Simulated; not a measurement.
**Ti3PbO7 under strain — field gradients at the nuclei**

The cell is a Materials Project structure (computed, not necessarily an observed phase), relaxed with PBE at fixed cell and then changed (equal xy, yz and zx engineering shear strains of +2 %).

```xyz
22
Lattice="6.6095 0.0661 0.0661 0.0382 3.8152 0.0382 -1.4179 0.0913 10.6375" Properties=species:S:1:pos:R:3 pbc="T T T"
Ti    2.4031    2.9800    9.6282
Ti    2.8267    0.9926    1.1136
Ti    3.8137    2.9589    6.0869
Ti    1.4161    1.0137    4.6549
Ti    0.7789    2.9381    7.0218
Ti    4.4508    1.0345    3.7200
Pb   -0.1473    2.8757    1.6459
Pb    5.3770    1.0969    9.0958
O     3.0582    2.8995    0.8471
O     2.1716    1.0731    9.8947
O     4.4129    2.9456    4.1452
O     0.8168    1.0270    6.5966
O     1.6982    2.9285    5.1378
O     3.5315    1.0441    5.6040
O     4.1955    3.0026   10.1183
O     1.0342    0.9700    0.6234
O     5.4469    2.9820    6.7928
O    -0.2171    0.9906    3.9489
O     2.7591    2.9641    7.6668
O     2.4706    1.0085    3.0749
O     0.5090    2.9532    8.8148
O     4.7207    1.0194    1.9270
```

Atom numbers follow the list; atoms alike are taken as one site, whose name carries the number of the first.

Method: Kohn–Sham DFT, PBE, plane waves and PAW (field gradients read without the response of the frozen cores, which leaves them typically 4 to 6 % off), scalar-relativistic, 420 eV cutoff, Γ-centred 4×6×2 k-points, Fermi–Dirac smearing 0.02 eV.

V_zz is the principal component of the electric field gradient with the largest magnitude, η = (V_xx − V_yy)/V_zz and C_Q = eQV_zz/h.

⁴⁷Ti: I = 5/2, Q = 302.0 mb; ¹⁷O: I = 5/2, Q = -25.58 mb. Nuclear quadrupole moments: year-2017 set (Pyykkö).

Question: Which values are expected at the nuclei?

Answer: 

```csv
site,atoms (order as listed),first shell,V_zz (10²¹ V/m²),η,C_Q (MHz)
Ti1,"1, 2",6 O at 1.86–2.06 Å,2.88,0.93,21.1
Ti3,"3, 4",5 O at 1.78–2.03 Å; also 1 O at 2.32 Å,-2.18,0.56,-15.9
Ti5,"5, 6",6 O at 1.81–2.10 Å,3.58,0.64,26.2
Pb,"7, 8",5 O at 2.39–2.60 Å; also 1 O at 2.98 Å,12.36,0.30,–
O9,"9, 10",3 Ti at 1.94–2.01 Å; also 1 Pb at 3.30 Å,-2.95,0.38,1.83
O11,"11, 12",3 Ti at 1.94–2.03 Å; also 1 Pb at 3.18 Å,-2.61,0.87,1.61
O13,"13, 14",4 Ti at 1.97–2.32 Å,2.16,0.33,-1.34
O15,"15, 16","1 Ti at 1.86 Å, 3 Pb at 2.39–2.47 Å",2.00,0.67,-1.24
O17,"17, 18","2 Ti at 1.78–1.96 Å, angle 165°; also 2 Pb at 2.98–3.03 Å",1.02,0.45,-0.629
O19,"19, 20",3 Ti at 1.90–2.08 Å,1.06,0.34,-0.657
O21,"21, 22","2 Ti at 1.81–2.06 Å, angle 105°; also 2 Pb at 2.56–2.60 Å",-2.24,0.22,1.38
```

At O9 V_zz stands upright on the plane through its three neighbours (within 6°). At O17 V_zz points along the line of its two bonds (within 4°).

Pb has no stable isotope with a ground-state quadrupole moment in the table, so no C_Q is given.

Spin–orbit coupling is left out, which by the program's warning shifts gradients at and beside heavy atoms such as Pb by some per cent, and by up to a factor of two. The atoms aren't relaxed in the changed cell (largest force 0.4 eV/Å). Where η is near 1 the sign of V_zz means little.

Hardware: 1 thread of Intel Xeon 6975P-C (Granite Rapids) (x86_64; 16 cores open to the job, memory cap 3.0 GiB, no GPU), a shared host with a load of 0.3 a core. Wall time 41 s, CPU time 41 s, peak memory 0.95 GiB.
